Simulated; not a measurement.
The calculation used DFT PBE, scalar-relativistic, plane waves, PAW. Settings: cutoff 420 eV, Γ-centred meshes spaced at most about 0.3 Å⁻¹, and about 0.25 Å⁻¹ or finer for metals (2π included), Gaussian smearing. No spin polarisation.

Each guess is relaxed in cell and atoms at zero pressure, on a coarse mesh first where it starts far from rest and then on a converged one. The steps can't lower the symmetry of the start, but it can rise. Energies are static (0 K, no zero-point motion).

Two unrelaxed guesses for Zr3F2:

Guess 1.

Space group Pm-3m (No. 221). a = 3.813 Å, b = 3.813 Å, c = 3.813 Å, α = 90.00°, β = 90.00°, γ = 90.00°
| atom | site | symmetry | x | y | z |
| --- | --- | --- | --- | --- | --- |
| Zr | 3c | 4/mm.m | 0.0000 | 0.5000 | 0.5000 |
| F | 1b | m-3m | 0.5000 | 0.5000 | 0.5000 |
| F | 1a | m-3m | 0.0000 | 0.0000 | 0.0000 |

Guess 2.

Space group P6/mmm (No. 191). a = 4.807 Å, b = 4.807 Å, c = 4.068 Å, α = 90.00°, β = 90.00°, γ = 120.00°
```csv
atom,site,symmetry,x,y,z
Zr,3f,mmm,0.5000,0.0000,0.0000
F,1b,6/mmm,0.0000,0.0000,0.5000
F,1a,6/mmm,0.0000,0.0000,0.0000
```

Question: Do they relax into the same structure? If not, which is lower?

Answer: No. Guess 1 ends lower, by 0.63 eV/atom. Guess 1: Pm-3m at 11.1 Å³/atom → Pm-3m at 18.3 Å³/atom; Guess 2: P6/mmm at 16.3 Å³/atom → P6/mmm at 22.1 Å³/atom. Counting F atoms around Zr (those within 1.25 times the shortest such distance or 1.15 times the sum of covalent radii), the end of guess 1 and the end of guess 2 both have Zr 2. End of guess 1. Conventional cell: a = 4.508 Å. Zr is surrounded by 2 F at 2.25 Å, 4 F at 3.19 Å and 8 Zr at 3.19 Å; around F on its first site lie 6 Zr at 2.25 Å; around F on its second site lie 12 Zr at 3.19 Å. End of guess 2. Conventional cell: a = 5.439 Å, c = 4.320 Å. Around Zr lie 2 F at 2.72 Å and 4 Zr at 2.72 Å; around F on its first site lie 2 F at 2.16 Å (long contacts); around F on its second site lie 2 F at 2.16 Å and 6 Zr at 2.72 Å.

Ends held by symmetry can be saddle points. Neither end is the lowest form computed: that has space group R-3c (No. 167) and lies 0.84 eV/atom below the better end. Some candidate types were left out of the draw beforehand, so a known form may be missing.
